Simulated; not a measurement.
Theory: DFT PBE, scalar-relativistic, plane waves, PAW. Settings: cutoff 420 eV, Γ-centred meshes spaced at most about 0.3 Å⁻¹, and about 0.25 Å⁻¹ or finer for metals (2π included), Gaussian smearing. Spin is collinear.

All energies are static (0 K, no zero-point motion).

Problem. Order these relaxed structures of Al2NF3 by energy, lowest first, with the energy over the lowest of them.
1.
(parallel moments up to 0.8 μB)
Space group P-3m1 (No. 164). a = 4.583 Å, b = 4.583 Å, c = 4.316 Å, α = 90.00°, β = 90.00°, γ = 120.00°
```tsv
atom	site	symmetry	x	y	z
Al	2d	3m.	0.3333	0.6667	0.7263
N	1b	-3m.	0.0000	0.0000	0.5000
F	3e	.2/m.	0.0000	0.5000	0.0000
```

2.
(parallel moments up to 0.5 μB)
Space group P3m1 (No. 156). a = 3.023 Å, b = 3.023 Å, c = 10.174 Å, α = 90.00°, β = 90.00°, γ = 120.00°
```tsv
atom	site	symmetry	x	y	z
Al	1b	3m.	0.3333	0.6667	0.7304
Al	1b	3m.	0.3333	0.6667	0.2359
N	1a	3m.	0.0000	0.0000	0.6702
F	1c	3m.	0.6667	0.3333	0.3522
F	1c	3m.	0.6667	0.3333	0.1258
F	1a	3m.	0.0000	0.0000	0.8856
```

Solution. 2 (0 meV/atom), 1 (319 meV/atom). Counting F or N atoms around Al (for each partner element, those within 1.25 times its shortest distance or 1.15 times the sum of covalent radii, where it is the nearest in units of that sum or under 1.3; a slash parts the counts of unlike sites): cell 2 has Al 3/6; cell 1 has Al 3. Both come from invented guesses. The lowest form computed isn't among them: it has space group P-3m1 (No. 164), 9.2 Å³/atom and lies 0.33 eV/atom below the best shown.

Weakly bound directions are ill-defined at this level, which has no dispersion term (P3m1, P-3m1), and this can change margins and order among such cells. The magnetic state reached may not be the lowest. Cells relaxed within their symmetry can be saddle points. Some structure types and database cells were kept out of the candidates from the start, so a known form may be missing.
